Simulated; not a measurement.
# AlPd: the cost of one run

Computed with an electronic-structure code (DFT PBE, scalar-relativistic, plane waves, PAW, unless a step's input says otherwise).

## Step 1: The system as given

The structure is cubic, space group Pm-3m (No. 221). The conventional cell has a = 3.051 Å, b = 3.051 Å, c = 3.051 Å, α = 90.00°, β = 90.00°, γ = 90.00°. Around Al (site symmetry m-3m) lie 8 Pd at 2.64 Å. Pd (site symmetry m-3m) has 8 Al at 2.64 Å as nearest neighbours.

Coordinates:

```xyz
2
Lattice="3.0505 0.0000 0.0000 0.0000 3.0505 0.0000 0.0000 0.0000 3.0505" Properties=species:S:1:pos:R:3 pbc="T T T"
Al    0.0000    0.0000    0.0000
Pd    1.5253    1.5253    1.5253
```

It goes back to an entry of the Materials Project, which need not be the stable form.

The cell is taken as given, not relaxed at this level.

## Step 2: The reference cell

Reference values: F = -7512.0746 eV; pressure 4.13 GPa; largest force 0.000 eV/Å; gap on the mesh none (metal). It was computed beforehand with the settings of the runs below.

## Step 3: Next: biaxial against axial strain

The cell is strained by p along both x and y and by q along z, with fractional coordinates fixed.

## Step 4: At p = -0.050, q = -0.050

File input.yaml:

```yaml
crystal:
  lattice:
    - [2.897999206, 0.0, 0.0]
    - [0.0, 2.897999206, 0.0]
    - [0.0, 0.0, 2.897999206]
  atoms:
    - { symbol: Al, position: [0.0, 0.0, 0.0] }
    - { symbol: Pd, position: [0.5, 0.5, 0.5] }
basis:
  ecutwfc: 420
kpoints:
  mp_grid: { grid: [16, 16, 16] }
hamiltonian:
  xc: pbe
scf:
  occupations: { method: gaussian, width: 0.15 }
output:
  forces: true
  stress: true
  eigenvalues: true
```

What time and memory should one allow on 1 thread of an x86-64 CPU, shared host?

About 1.5 s, with a peak of 0.41 GiB.
